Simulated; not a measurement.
An input:

```yaml
crystal:
  lattice:
    - [2.7393806551, 0.0, 0.0]
    - [-1.3696903275, 2.3723732379, 0.0]
    - [0.0, 0.0, 4.3138178725]
  atoms:
    - { symbol: Os, position: [0.3333333333, 0.6666666667, 0.25] }
    - { symbol: Os, position: [0.6666666667, 0.3333333333, 0.75] }
hamiltonian:
  xc: r2scan
  pseudopotentials:
    kind: paw
    paw:
      Os: "pseudopotentials/Os.paw"
basis:
  ecutwfc: 250
  fft_grid_basis: typed
kpoints:
  mp_grid: { grid: [13, 13, 7], shift: [0, 0, 0] }
magnetization:
  spin_polarized: false
scf:
  occupations: { method: fermi_dirac, width: 0.1 }
  lower_state_search: "off"
output:
  stress: true
  write_density: true
  write_potential: true
  elf: true
  volumetric_format: npy
```

Terminal output

```
Warning: basis.ecutwfc = 250 eV is below the records' recommended 500 eV, and the density's cutoff is lower with it unless basis.ecutrho_ratio is high enough to keep the records' density cutoff: compare with a run at a higher cutoff
Engine: dft, aarch64-unknown-linux-gnu
Pseudopotentials: kind: paw
Pseudopotential: Os, paw, valence charge 16, recommended cutoff 500 eV (meta_gga) 
Functional definition: r2SCAN
  parameter k0 = 0.174
  parameter k1 = 0.065
  parameter a1 = 4.9479
  exchange = r2scan_x(k0 = k0, k1 = k1, a1 = a1)
  correlation = r2scan_c
Crystal: 2 atoms, lattice volume = 28.035 Å³
Basis set: ecut = 250 eV, 263 PW (Γ), exchange–correlation on 60×60×96 points (64 copies of the dense FFT grid, shifted against one another)
Bands: 20, of which v1, the nominal top of the filled ones, is band 16 counted from 1 (15 counted from 0)
Symmetry: 24 space group operations
Space group: P63/mmc (ITA 194), of the structure as read, at distance tolerance 3.0e-5 Å
k-points: 84 of 1183
Non-local potential: Os, projectors of the file, l = 0: 3, l = 1: 2, l = 2: 2, l = 3: 1
PAW form: soft (Blöchl's): semilocal exchange-correlation on the pseudo side does not see the compensation charge
PAW frozen core: Os, regenerated for the run's functional (the file was generated under x = pbe(κ = 0.804, μ = 0.2195149727645171), c = pbe(β = 0.06672455060314922))
PAW one-centre angular grid: Os, 590 points (default); XC on 160 Gauss nodes
Initial density: superposition of atomic densities (neutral atoms: chi_scale 0, normalization atom), corrected by the library's trained network
Initial wavefunctions: pseudopotential atomic-orbital guess
Functional: x = r2scan, c = r2scan; τ floored in thin density (d = 2e-4 eV/Å³)
SCF iter   1: F=-22792.783694 eV  HF=-22792.806900 eV  |F-HF|=2.32e-2  |Δ(HF+E_count)|=         —  Δρ=3.48e-2  dr2=1.36e-1  dr2_τ=2.32e-1  ethr=1.77e-3  ⟨swp⟩=4.9  Hψ=7076  notcnv=0
SCF iter   2: F=-22792.823305 eV  HF=-22792.828071 eV  |F-HF|=4.77e-3  |Δ(HF+E_count)|=   2.12e-2  Δρ=1.81e-2  dr2=3.04e-2  dr2_τ=3.28e-3  ethr=4.27e-4  ⟨swp⟩=3.0  Hψ=4043  notcnv=0
SCF iter   3: F=-22792.832131 eV  HF=-22792.831577 eV  |F-HF|=5.55e-4  |Δ(HF+E_count)|=   3.51e-3  Δρ=2.22e-3  dr2=4.54e-4  dr2_τ=1.79e-4  ethr=9.49e-5  ⟨swp⟩=3.0  Hψ=3696  notcnv=0
SCF iter   4: F=-22792.832366 eV  HF=-22792.832318 eV  |F-HF|=4.80e-5  |Δ(HF+E_count)|=   7.42e-4  Δρ=3.39e-4  dr2=1.56e-5  dr2_τ=1.60e-6  ethr=1.42e-6  ⟨swp⟩=2.0  Hψ=3377  notcnv=0
SCF iter   5: F=-22792.832385 eV  HF=-22792.832384 eV  |F-HF|=6.78e-7  |Δ(HF+E_count)|=   6.63e-5  Δρ=5.37e-5  dr2=6.03e-7  dr2_τ=6.84e-8  ethr=4.87e-8  ⟨swp⟩=2.1  Hψ=2900  notcnv=0
SCF iter   6: F=-22792.832385 eV  HF=-22792.832385 eV  |F-HF|=1.76e-8  |Δ(HF+E_count)|=   9.79e-7  Δρ=1.04e-5  dr2=2.26e-8  dr2_τ=2.81e-9  ethr=3.13e-10  ⟨swp⟩=8.9  Hψ=11121  notcnv=0
SCF 1 converged in 6 iterations: F = -22792.832385 eV  dr2 = 2.26e-8
SCF converged after 6 iterations
Free energy (F): -22792.832385 eV
Harris-Foulkes:  -22792.832385 eV  (|F-HF|=1.76e-8)
Internal energy: -22792.795391 eV  (E = F + TS)
E sigma→0 (E₀):  -22792.813888 eV
Entropy (-TS):   -0.036995 eV (-18.497 meV/atom)
Fermi energy:    25.857337 eV
--- Per-component energies (eV) ---
  E_band       = -171.199920
  E_kinetic    = 1126.588709
  E_local      = -1563.984638  (includes V_loc(G=0)·N_el)
  E_nonlocal   = -6.594857
  E_hartree    = 647.561978
  E_xc         = -505.692326
  E_vxc        = -628.037757  (∫ρ·V_xc dr)
  E_paw        = -18075.143591  (= ΣΔE_a)
  E_vpaw       = -430.871832  (= ΣTr[D̂ρ^β])
  E_aug_tail   = 0.004858  (compensation charges beyond the density's cutoff)
  E_vtau       = 36.565855  (kinetic-family band-sum trace: ∫τ·v_τ [+ j·A + Jᵃ·Aᵃ] dr)
  E_ewald      = -4414.765499
  E_core_change = -0.770026  (= ΣΔE_core)
  E_smearing   = -0.036995  (= −TS)
  E_closure    = 0.000000  (closes the sum)
  Σ components = -22792.832385   (vs F -22792.832385, Δ=0.00e0)
--- Stress (GPa, compression-positive) ---
        5.576185       0.000000       0.000000
        0.000000       5.576185      -0.000000
        0.000000      -0.000000       7.431718
  P = ⅓ Tr σ = 6.1947 GPa (61.947 kbar)
--- Band table (eV; the first three rows and the last of 84) ---
  k-point 0: bands = ["-63.3833", "-63.2534", "-22.6191", "-21.6575", "-21.6575", "-21.4117", "-21.4117", "-21.3746", "14.3506", "17.6181", "22.5161", "22.5161", "22.8258", "23.4805", "23.4805", "24.1374", "24.1374", "25.7926", "27.5080", "27.5080"]
  k-point 1: bands = ["-63.3769", "-63.2599", "-22.5535", "-21.6078", "-21.6078", "-21.4373", "-21.4180", "-21.4180", "14.6191", "17.6603", "22.4314", "22.4314", "22.6765", "23.3119", "23.3119", "24.5274", "24.5274", "24.9885", "27.5624", "27.5624"]
  k-point 2: bands = ["-63.3590", "-63.2781", "-22.3444", "-21.5857", "-21.5857", "-21.5840", "-21.4816", "-21.4816", "15.3630", "17.6893", "22.2146", "22.2146", "22.4108", "22.8564", "22.8564", "23.4413", "25.3601", "25.3601", "27.5588", "27.5588"]
  k-point 83: bands = ["-63.2499", "-63.2471", "-22.3414", "-22.3255", "-22.0680", "-22.0016", "-21.6195", "-21.5951", "19.5173", "19.5294", "20.5532", "20.8005", "22.0683", "22.2562", "24.1448", "24.6424", "27.4874", "27.7560", "33.2993", "34.0733"]
```

Launched by

```sh
dft run input.yaml --threads 2 --pin off --max-ram 5120MiB --backend cpu --events-out ev --progress --plain --runs-dir out
```

On 2 threads of Arm Neoverse V2 (shared host) this took about 1.6 s of wall time and 3 s of CPU time, with 0.25 GiB at the peak.
